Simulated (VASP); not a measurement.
# From an unnamed-code input to VASP: SnS (strained rocksalt)

Unnamed-code input

```yaml
crystal:
  lattice:
    - [-0.0399207446, 2.8926801279, 2.8926801279]
    - [2.8926801279, -0.0399207446, 2.8926801279]
    - [2.8926801279, 2.8926801279, -0.0399207446]
  atoms:
    - { symbol: Sn, position: [0.0, 0.0, 0.0] }
    - { symbol: S, position: [0.5, 0.5, 0.5] }
kpoints:
  mp_grid: { grid: [8, 8, 8] }
  band_path:
    path:
      - [0.0, 0.0, 0.0]
      - [0.5, 0.0, 0.5]
      - [0.625, 0.25, 0.625]
      - [0.375, 0.375, 0.75]
      - [0.5, 0.5, 0.5]
      - [0.5, 0.25, 0.75]
      - [0.5, 0.475, 0.525]
      - [-0.06071, -0.038411, 0.479167]
      - [0.468018, 0.496094, -0.470378]
    npoints: 1
hamiltonian:
  xc: pbe
scf:
  occupations: { method: fermi_dirac, width: 0.02 }
  n_extra_bands: 4
output:
  forces: true
  stress: true
  eigenvalues: true
  write_density: true
  write_potential: true
  elf: true
  volumetric_format: npy
```

Write VASP inputs for this cell and level of theory.



INCAR

```
LWAVE = .FALSE.
NSW = 0
ISMEAR = -1
ENCUT = 520
GGA = PE
LASPH = .TRUE.
IBRION = -1
PREC = Accurate
NELM = 120
LCHARG = .FALSE.
LREAL = .FALSE.
SIGMA = 0.02
NBANDS = 17
ISIF = 2
EDIFF = 1E-7
```

KPOINTS

```
KPOINTS created by Atomic Simulation Environment
0
Gamma
8 8 8
0 0 0
```

KPOINTS_OPT

```
special points
9
Reciprocal
0.0000000000 0.0000000000 0.0000000000 1
0.5000000000 0.0000000000 0.5000000000 1
0.6250000000 0.2500000000 0.6250000000 1
0.3750000000 0.3750000000 0.7500000000 1
0.5000000000 0.5000000000 0.5000000000 1
0.5000000000 0.2500000000 0.7500000000 1
0.5000000000 0.4750000000 0.5250000000 1
-0.0607100000 -0.0384110000 0.4791670000 1
0.4680180000 0.4960940000 -0.4703780000 1
```

POSCAR

```
Sn S
 1.0000000000000000
    -0.0399207446000000    2.8926801278999998    2.8926801278999998
     2.8926801278999998   -0.0399207446000000    2.8926801278999998
     2.8926801278999998    2.8926801278999998   -0.0399207446000000
 Sn  S
   1   1
Cartesian
  0.0000000000000000  0.0000000000000000  0.0000000000000000
  2.8727197555999999  2.8727197555999999  2.8727197555999999
```

VASP ran with the recommended PBE PAW datasets (20 valence electrons in the cell). Other inputs would serve too.

```
                                                     unnamed                               VASP
gap between bands v and c  -0.13 eV (bands overlap: a metal)  -0.13 eV (bands overlap: a metal)
         least direct gap                            0.00 eV                            0.00 eV
                 pressure                            0.5 GPa                            0.5 GPa
```

Datasets and cutoffs are each program's own. VASP's cell holds 20 valence electrons and the unnamed code's 20. The unnamed code's stress includes a Pulay correction; VASP's doesn't.

Time and hardware: the PBE single point behind this (2 atoms in its input) needed 42 s of wall time on one MPI rank of Intel Xeon Platinum 8488C. Launch command: `mpirun -np 1 vasp_std`. The host was shared with other jobs, which can slow a run.
